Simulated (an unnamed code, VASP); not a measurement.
# Nb in VASP and in the unnamed code

The input INCAR:

```
SYSTEM = Nb
  PREC = Accurate
  ENCUT = 600
  EDIFF = 1E-7
  ISMEAR = -1
  SIGMA = 0.03
  LREAL = .False.
  LASPH = .True.
  NELM = 100
  ALGO = Normal
  ISIF = 3
  LWAVE = .False.
  LCHARG = .False.
  GGA = PE
  IBRION = 2
  NSW = 100
  EDIFFG = -0.005
```

Contents of KPOINTS:

```
regular mesh
0
Gamma
  13 13 13
  0 0 0
```

File POSCAR:

```
Nb
1.0
    2.8133593260      0.0000000000      0.0000000000
    0.0000000000      2.8133593260      0.0000000000
    0.0000000000      0.0000000000      2.8133593260
Nb
1
Direct
    0.0000000000      0.0000000000      0.0000000000
```

Input for the unnamed code:

```yaml
crystal:
  lattice:
    - [2.813359326, 0.0, 0.0]
    - [0.0, 2.813359326, 0.0]
    - [0.0, 0.0, 2.813359326]
  atoms:
    - { symbol: Nb, position: [0.0, 0.0, 0.0] }
kpoints:
  mp_grid: { grid: [13, 13, 13] }
scf:
  occupations: { method: fermi_dirac, width: 0.03 }
hamiltonian:
  xc: pbe
  pseudopotentials: { kind: paw }
output:
  forces: true
  stress: true
relax:
  f_tol: 0.005
  max_steps: 80
  cell: {}
```

Alike in both runs: task relaxation of cell and atoms; functional PBE; k mesh 13 × 13 × 13; occupations fermi-dirac, width 0.03 eV; no spin polarisation.

|  | VASP | unnamed code |
| --- | --- | --- |
| version | VASP 6.6.1 | unnamed code |
| potentials or method | VASP PAW PBE potentials, release 64 (Nb_sv) | PAW with the unnamed code's default frozen-core files, scalar-relativistic |
| plane-wave cutoff (eV) | 600 | 420 |
| valence electrons in the cell | 13 | 13 |

|  | VASP | unnamed code | unnamed code less VASP |
| --- | --- | --- | --- |
| relaxed volume (Å³/atom) | 20.02 | 20.05 | +0.029 |
| relaxed cell length with the largest relative difference (Å) | 2.715 | 2.717 | +0.0013 |
| energy change over the relaxation (meV/atom) | -88 | -86 | +2.3 |
